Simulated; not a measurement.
# AcS in the antiNiAs structure

Computed with an electronic-structure code (plane waves, PAW, 600 eV cutoff): PBE, scalar-relativistic, no spin polarisation, 10×10×6 k-mesh, Gaussian smearing of 0.05 eV. The datasets are the program's generated set soft_2.

```cif
data_structure
_symmetry_space_group_name_H-M 'P 1'
_symmetry_Int_Tables_number 1
_cell_length_a 4.2685
_cell_length_b 4.2685
_cell_length_c 7.2828
_cell_angle_alpha 90.000
_cell_angle_beta 90.000
_cell_angle_gamma 120.000
_cell_volume 114.91
loop_
_atom_site_label
_atom_site_type_symbol
_atom_site_fract_x
_atom_site_fract_y
_atom_site_fract_z
_atom_site_occupancy
Ac1 Ac 0.33333 0.66667 0.25000 1
Ac2 Ac 0.66667 0.33333 0.75000 1
S1 S 0.00000 0.00000 0.00000 1
S2 S 0.00000 0.00000 0.50000 1
```

The cell came from substitution into a structure type; whether the compound takes it is for experiment to say.

The geometry was relaxed with PBE and stays fixed; the gap of the first row includes a band path, the others are on their meshes. A negative pressure means that the level wants a smaller cell.

```csv
level,k-mesh,gap (eV),P (GPa),f electrons (Löwdin),rough cost (core-min)
PBE,10×10×6,metal,0.0,0.47,–
```

Q: One more run on this cell gave a gap of zero (metallic), a pressure of 0.4 GPa. Which level was it?
A. r²SCAN (10×10×6)
B. PBEsol (10×10×6)
C. PBE with spin–orbit coupling (10×10×6)
D. LDA (10×10×6)

A: A.

Q: One more run on this cell gave a gap of zero (metallic), a pressure of -0.2 GPa. Which level was it?
A. PBE with spin–orbit coupling (10×10×6)
B. r²SCAN (10×10×6)
C. PBEsol (10×10×6)
D. LDA (10×10×6)

A: A.

The levels offered and not asked for:
```json
{"level": "LDA", "k-mesh": "10×10×6", "gap (eV)": "metal", "P (GPa)": "-4.3", "f electrons (Löwdin)": "0.48", "rough cost (core-min)": "0.6"}
{"level": "PBEsol", "k-mesh": "10×10×6", "gap (eV)": "metal", "P (GPa)": "-2.9", "f electrons (Löwdin)": "0.48", "rough cost (core-min)": "0.7"}
```

**Reading the ladder.**

To first order a pressure P at this geometry moves the equilibrium volume by ΔV/V ≈ P/B0, with B0 = 67 GPa from PBE's equation of state: PBE with spin–orbit coupling −0.22/67.2 = −0.3 %, about 28.6 Å³/atom; r²SCAN 0.35/67.2 = +0.5 %, about 28.9 Å³/atom; PBEsol −2.85/67.2 = −4.2 %, about 27.5 Å³/atom; LDA −4.28/67.2 = −6.4 %, about 26.9 Å³/atom (from 28.73). These are estimates, not relaxations, and those over 6 % overshoot where the cell shrinks, since it stiffens.

The pressures rise from LDA over PBEsol to PBE. The gradient terms favour an uneven density and so weaken the binding; PBEsol's are smaller than PBE's, and LDA has none.

Pressures are a third of the stress tensor's trace; costs are rough, on shared cores.
